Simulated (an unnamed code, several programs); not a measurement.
PbHfO3, cubic perovskite, relaxed with PBE in the unnamed code (plane waves, PAW): the symmetry is Pm-3m (No. 221, cubic); a = 4.166 Å in the conventional setting, 14.46 Å³ an atom. Pb has 12 O at 2.95 Å; Hf has 6 O at 2.08 Å; O has 2 Hf at 2.08 Å and 4 Pb at 2.95 Å. The cell was then scaled with its shape and fractional coordinates held. The structure was generated, not taken from experiment, and needn't be the ground state; spin polarisation is off.

```
V (Å³/atom)  E (meV/atom)
     13.592         29.32
     14.460          0.00
     14.894          6.20
     15.327         23.57
```

(1) Pass a cubic E = c₀ + c₁u + c₂u² + c₃u³, with u = V − 14.568 Å³, through these points.

(2) Where is the minimum, and what bulk modulus follows?

(3) Predict the energy and the pressure at the withheld volume, 14.026 Å³.

Answers

(1) c₀ = 0.38, c₁ = +7.256, c₂ = 33.804, c₃ = -4.1059 (meV and Å³).

(2) dE/du = 0 at u = -0.105, so V₀ = 14.46 Å³. B = V₀ d²E/dV² = 14.46 × (2c₂ + 6c₃u) = 14.46 × 70.202 = 1015 meV/Å³, and 1 meV/Å³ is 0.16022 GPa: 163 GPa. A third-order Birch-Murnaghan fit to all five points gives 14.46 Å³ and 161 GPa.

(3) With u = -0.542: E ≈ 7.03 meV and P = −dE/dV ≈ +5.29 GPa. The run gives 6.85 meV and, from its stress, +5.28 GPa.

Time and hardware: 5 of the runs behind this (PBE single point; inputs of 5 atoms) took 1.4 to 1.6 s of wall time each (median 1.5 s), on 2 threads of Arm Neoverse V2. Launch command: `dft run input.yaml --threads 2 --pin off --max-ram 3686MiB --backend cpu --events-out ev --progress --plain --runs-dir out`. The hosts were shared, so the times are rough. The unnamed code was a development build.
